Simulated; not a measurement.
Computed with an electronic-structure code, DFT PBE, scalar-relativistic, plane waves, PAW. All cells share a 420 eV cutoff and Γ-centred k meshes spaced at most about 0.3 Å⁻¹ (about 0.25 or finer for metals, 2π included). No spin polarisation.

All energies are static (0 K, no zero-point motion).

**Question.** Order these relaxed structures of ZrAl₃N₄ by energy, lowest first, with the energy over the lowest of them.
A.

Space group Pm-3m (No. 221). a = 4.289 Å, b = 4.289 Å, c = 4.289 Å, α = 90.00°, β = 90.00°, γ = 90.00°
| atom | site | symmetry | x | y | z |
| --- | --- | --- | --- | --- | --- |
| Zr | 1a | m-3m | 0.0000 | 0.0000 | 0.0000 |
| Al | 3c | 4/mm.m | 0.5000 | 0.0000 | 0.5000 |
| N | 3d | 4/mm.m | 0.0000 | 0.5000 | 0.0000 |
| N | 1b | m-3m | 0.5000 | 0.5000 | 0.5000 |

B.

Space group P-6m2 (No. 187). a = 2.944 Å, b = 2.944 Å, c = 10.460 Å, α = 90.00°, β = 90.00°, γ = 120.00°
```tsv
atom	site	symmetry	x	y	z
Zr	1b	-6m2	0.0000	0.0000	0.5000
Al	1a	-6m2	0.0000	0.0000	0.0000
Al	2h	3m.	0.3333	0.6667	0.2430
N	2i	3m.	0.6667	0.3333	0.8791
N	2i	3m.	0.6667	0.3333	0.3587
```

**Answer.** A (0 meV/atom), B (168 meV/atom). Counting N atoms around Al and Zr (those within 1.25 times the shortest such distance or 1.15 times the sum of covalent radii): A has Zr 6, Al 6; B has Zr 6, Al 6. Both come from invented guesses. The lowest form computed isn't among them: it has Zr and Al ordered on rock salt sites, space group P4/mmm (No. 123), 9.7 Å³/atom and lies 129 meV/atom below the best shown.

A magnetic state wasn't ruled out in cells without spin, among them Pm-3m, P-6m2. Cells relaxed within their symmetry can be saddle points. Some types were kept out of the candidates beforehand, so the set may lack a known form.
